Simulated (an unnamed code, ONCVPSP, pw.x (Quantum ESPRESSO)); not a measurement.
From atom to crystal: ONCV potential for gold (Au)

- Element: gold
- Generator: ONCVPSP 4.0.1
- Type: optimised norm-conserving Vanderbilt (ONCV)
- Functional: PBE
- Relativity: scalar-relativistic
- Frozen core: [Kr] 4d10 4f14
- Valence charge: 19
- Reference configuration: 5s2 5p6 5d10 6s1
- Partial waves: 5s+6s: rc 1.70 bohr, ncon 5, nbas 8, qcut 8.2 1/bohr, 2 projectors; 5p: rc 1.40 bohr, ncon 4, nbas 8, qcut 9.9 1/bohr, 1 projector; 5d: rc 1.50 bohr, ncon 4, nbas 7, qcut 7.2 1/bohr, 1 projector
- Local potential: polynomial inside 1.25 bohr (lpopt 5, dvloc0 0 Ha)
- Core correction: none

Crystal test: bcc Au in pw.x 7.5, no spin, 14³ k-points, Fermi–Dirac smearing 0.01 Ry, cutoffs 95/380 Ry. The lattice is a test structure that the element need not adopt, and mesh and smearing are coarse.

pw.x input:

```
&control
  calculation='scf', prefix='x', pseudo_dir='./', outdir='./tmp', tstress=.true., disk_io='none'
/
&system
  ibrav=0, nat=1, ntyp=1, ecutwfc=95, ecutrho=380, nbnd=18,
  occupations='smearing', smearing='fd', degauss=0.01
/
&electrons
  conv_thr=1e-09, mixing_beta=0.4, electron_maxstep=70
/
ATOMIC_SPECIES
Au 1.0 Au.UPF
CELL_PARAMETERS angstrom
  -1.65114704 1.65114704 1.65114704
  1.65114704 -1.65114704 1.65114704
  1.65114704 1.65114704 -1.65114704
ATOMIC_POSITIONS crystal
Au 0.0000 0.0000 0.0000
K_POINTS automatic
14 14 14 0 0 0
```

```bash
pw.x < Au.scf.in > Au.scf.out
```

Q: How does the run end?

A: It converges; the pressure is -2.21 GPa against 0.07 GPa from all-electron LAPW. This is a poor potential for the solid. The log shows:

```
     scf convergence threshold =      1.0E-09
     Exchange-correlation= PBE
     number of k points=   104  Fermi-Dirac smearing, width (Ry)=  0.0100
     iteration #  1     ecut=    95.00 Ry     beta= 0.40
     total energy              =    -273.39942742 Ry
     estimated scf accuracy    <       0.06602265 Ry
     iteration #  2     ecut=    95.00 Ry     beta= 0.40
     total energy              =    -273.41085345 Ry
     estimated scf accuracy    <       0.00179465 Ry
     iteration #  3     ecut=    95.00 Ry     beta= 0.40
     total energy              =    -273.41079973 Ry
     estimated scf accuracy    <       0.00060759 Ry
     iteration #  4     ecut=    95.00 Ry     beta= 0.40
     total energy              =    -273.41084440 Ry
     estimated scf accuracy    <       0.00001473 Ry
     [... 2 iterations left out ...]
     iteration #  7     ecut=    95.00 Ry     beta= 0.40
     total energy              =    -273.41084059 Ry
     estimated scf accuracy    <       0.00000075 Ry
     iteration #  8     ecut=    95.00 Ry     beta= 0.40
     total energy              =    -273.41084070 Ry
     estimated scf accuracy    <       0.00000002 Ry
     iteration #  9     ecut=    95.00 Ry     beta= 0.40
     total energy              =    -273.41084070 Ry
     estimated scf accuracy    <          5.9E-09 Ry
     iteration # 10     ecut=    95.00 Ry     beta= 0.40
     the Fermi energy is    19.2534 ev
!    total energy              =    -273.41084070 Ry
     estimated scf accuracy    <          6.9E-11 Ry
     smearing contrib. (-TS)   =      -0.00145874 Ry
     The total energy is F=E-TS. E is the sum of the following terms:
     one-electron contribution =     -91.13720509 Ry
     hartree contribution      =      53.73013226 Ry
     xc contribution           =     -25.47787704 Ry
     ewald contribution        =    -210.52443209 Ry
     convergence has been achieved in  10 iterations
          total   stress  (Ry/bohr**3)                   (kbar)     P=      -22.13
     Message from routine punch:
     Nothing written, as per user request (disk_io='none')
```

Timing: one of the runs behind this, made with ONCVPSP, took 5 s of wall time on one thread of Intel Xeon Platinum 8488C. Command: `oncvpsp.x < Au.dat > Au.out`. The host was shared with other jobs.
